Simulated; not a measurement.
H started on an O site in monoclinic HfO2, 96 atoms, charge −1 (first site at 0.464, 0.419, 0.580 in fractions of the cell)

All numbers come from an electronic-structure code (PAW, plane waves, no spin–orbit coupling) at the single k point (¼, ¼, ¼) without its symmetry partners. The atoms were relaxed with PBEsol in a fixed cell; other functionals are single points on those atoms unless said otherwise. The valence top and gap of the host come from its small cell on a dense mesh, with the band extrema sought between the mesh points, lined up by the mean potential, PBEsol gap 3.97 eV, HSE06 gap 5.67 eV. The charge correction uses an assumed dielectric constant of 18.

Cell: a = 10.192 Å, b = 10.353 Å, c = 10.541 Å, α = 90.00°, β = 99.61°, γ = 90.00°.

Nearest atoms after relaxation, from the placed atom (for vacancies from the middle of the vacant sites): Hf at 2.04 Å, Hf at 2.11 Å, Hf at 2.12 Å, O at 2.49 Å, O at 2.50 Å, O at 2.58 Å, O at 2.61 Å, O at 2.70 Å.

Chemical potentials μ are those of reference phases of the elements at zero temperature by the same functional (the usual solids, diamond for C, grey Sn, and the molecules H2, N2, O2, F2, Cl2, Br2 and S8).

```
functional  E(defect) − E(host) − Σ nμ + q·E_VBM (eV)  monopole (eV)  alignment (eV)  formation energy at E_F = VBM (eV)  moment (μB)              wall time, shared host
    PBEsol                                       9.83           0.11            0.03                                9.97  0 (no spin)  9.4 s on NVIDIA GB200 (relaxation)
```

Problem. Estimate the formation energy and moment that HSE06 gives on these atoms.

Solution. 11.67 eV at E_F = VBM (11.52 eV before the monopole term 0.11 eV and the alignment 0.04 eV), moment 0 (no spin).

HSE06 one-electron levels near the gap (the ten most localised at most), from the host's valence top, not corrected for the charge's images:

```csv
level (eV),spin,filling,atoms sharing it,element of the atom with most weight
-0.22,both,2.00,19.4,O
-0.11,both,2.00,18.7,O
4.78,both,2.00,12.5,Hf
5.86,both,0.00,65.7,spread
5.91,both,0.00,61.8,spread
```

All elements are taken at their own reference at once; growth conditions shift these energies, within the limits that competing phases set.

One k point and a cell of this size can leave errors of several tenths of an eV in such numbers.

The relaxed geometry points to a hydride rather than a hydroxyl: the nearest Hf atoms lie at 2.04 to 2.12 Å, typical of Hf–H bonding, while the closest O at 2.49 Å is far beyond an O–H bond. Since hydride on an oxide site carries one positive charge relative to the lattice, the total charge of −1 implies two further electrons. These probably fill the HSE06 level at 4.78 eV, high in the gap and weighted on Hf. It is best read as a Hf 5d-derived state drawn below the conduction band by the local potential and relaxation, not as a hydrogen orbital.

The formation energy at the valence top rises from 9.97 eV in PBEsol to 11.67 eV in HSE06, matching the widening of the gap. Measured with the Fermi level at the conduction edge, the two functionals therefore agree closely, and the cost remains clearly positive. Whether the extra electrons prefer to pair, or this charge state is ever favoured over the neutral or positive one, remains open.
